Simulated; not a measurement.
**Li₂Ge₂N₃: competing structures**

Theory: DFT PBE, scalar-relativistic, plane waves, PAW. Settings: cutoff 420 eV, Γ-centred meshes spaced at most about 0.3 Å⁻¹, and about 0.25 Å⁻¹ or finer for metals (2π included), Gaussian smearing. No spin polarisation.

The zero of energy is the elements' standard structures at the same level (N₂ as a molecule); no fitted shifts are applied.

These are static total energies at zero pressure. The comparison covers the computed candidates alone. For metals, differences of a few meV/atom aren't resolved. Weakly bound directions are ill-defined at this level, which has no dispersion term (P3, P-3m1), and this can change margins and order among such cells. In Imm2, C2/m at 12.3 Å³/atom, I4/mmm, C2/m at 11.6 Å³/atom, P3 and others an odd number of electrons in the primitive cell allows no gap without spin; a larger cell or a magnetic state could open one.

Invented guesses were relaxed alike, and ends that match in structure were merged. ΔE counts from the first row. Coordination counts N atoms around Ge and Li (those within 1.25 times the shortest such distance or 1.15 times the sum of covalent radii, 1.27 where that leaves under three; a plus sign parts nearer from farther groups; a slash parts the counts of unlike sites). The ends were matched against large subsets of the Crystallography Open Database and the Materials Project, so a missing match doesn't prove that a structure is unreported.

```
#                                        reached from  type and space group  atoms  Å³/atom    coordination  ΔE (meV/atom)  gap on mesh (eV)  in databases
1  a relaxed cell, shaken at random and relaxed again         Imm2 (No. 44)      7     11.9  Li 3/2+2, Ge 4              0              0.00      no match
2  a relaxed cell, shaken at random and relaxed again         C2/m (No. 12)      7     12.3    Li 3+1, Ge 4             28              0.00      no match
3                 a cell proposed by chemical analogy       Cmc2_1 (No. 36)     14     12.4  Li 2/2+2, Ge 4             41              0.00      no match
4                                         random cell      I4/mmm (No. 139)      7     11.1  Li 2+2, Ge 1+4             41              0.00      no match
5                                Ce2Mo2C3 type (C2/m)         C2/m (No. 12)      7     11.6      Li 5, Ge 4             76              0.00      no match
6                                         random cell          P3 (No. 143)      7     23.9      Li 3, Ge 3             76              0.00      no match
7                               Sr2In3Rh2 type (C2/m)         C2/m (No. 12)      7     10.7      Li 3, Ge 5            106              0.00      no match
8                 a cell proposed by chemical analogy       P-3m1 (No. 164)      7     13.0      Li 4, Ge 4            179              0.00      no match
```

The lowest: Space group Imm2 (No. 44), orthorhombic, a = 3.728 Å, b = 8.727 Å, c = 5.122 Å. Around Li on its first site lie 2 N at 1.87 Å, 2 N at 2.40 Å, 2 Li at 2.65 Å and 4 Ge at 2.69 Å; around Li on its second site lie 3 N at 2.05 Å; around Ge lie 2 N at 1.88–1.93 Å, 2 N at 2.06 Å and 2 Li at 2.69 Å; around N on a site of symmetry m lie 1 Ge at 1.93 Å, 1 Li at 2.05 Å, 2 Ge at 2.06 Å and 1 Li at 2.40 Å; around N on a site of symmetry mm2 lie 2 Li at 1.87 Å, 2 Ge at 1.88 Å and 1 Li at 2.05 Å. Its energy over the elements is −0.10 eV/atom. Whether it is stable depends on the other phases of the system, which aren't compared here. An observed structure of this formula, if there is one, may be missing.

```
CELL_PARAMETERS angstrom
-1.86409 4.36370 2.56096
1.86409 -4.36370 2.56096
1.86409 4.36370 -2.56096
ATOMIC_POSITIONS crystal
Li 0.56902 0.56902 0.00000
Li 0.93763 0.43763 0.50000
Ge 0.63079 0.92583 0.70496
Ge 0.22087 0.92583 0.29504
N 0.27556 0.55068 0.72488
N 0.82580 0.55068 0.27512
N 0.53753 0.03753 0.50000
```

The second: Space group C2/m (No. 12), monoclinic, a = 11.152 Å, b = 3.224 Å, c = 5.047 Å, β = 108.3°. Around Li lie 3 N at 2.03–2.11 Å and 1 N at 2.32 Å; around Ge lie 4 N at 1.93–2.03 Å; around N on a site of symmetry 2/m lie 2 Ge at 1.93 Å and 4 Li at 2.11 Å; N on a site of symmetry m has 3 Ge at 1.94–2.03 Å, 1 Li at 2.03 Å and 1 Li at 2.32 Å. Counting N atoms around Ge and Li, the first has Li 3/2+2, Ge 4 and the second has Li 3+1, Ge 4. Cells relaxed within their symmetry can be saddle points.

```cif
data_structure
_symmetry_space_group_name_H-M 'C2/m'
_symmetry_Int_Tables_number 12
_cell_length_a 11.1524
_cell_length_b 3.2240
_cell_length_c 5.0472
_cell_angle_alpha 90.000
_cell_angle_beta 108.330
_cell_angle_gamma 90.000
_cell_volume 172.27
loop_
_atom_site_label
_atom_site_type_symbol
_atom_site_symmetry_multiplicity
_atom_site_Wyckoff_symbol
_atom_site_fract_x
_atom_site_fract_y
_atom_site_fract_z
_atom_site_occupancy
Li1 Li 4 i 0.05248 0.00000 0.28883 1
Ge1 Ge 4 i 0.15754 0.50000 0.80326 1
N1 N 2 d 0.00000 0.50000 0.50000 1
N2 N 4 i 0.34741 0.50000 0.98504 1
```

Some structure types and database cells were kept out of the candidates from the start, so a known form may be missing.
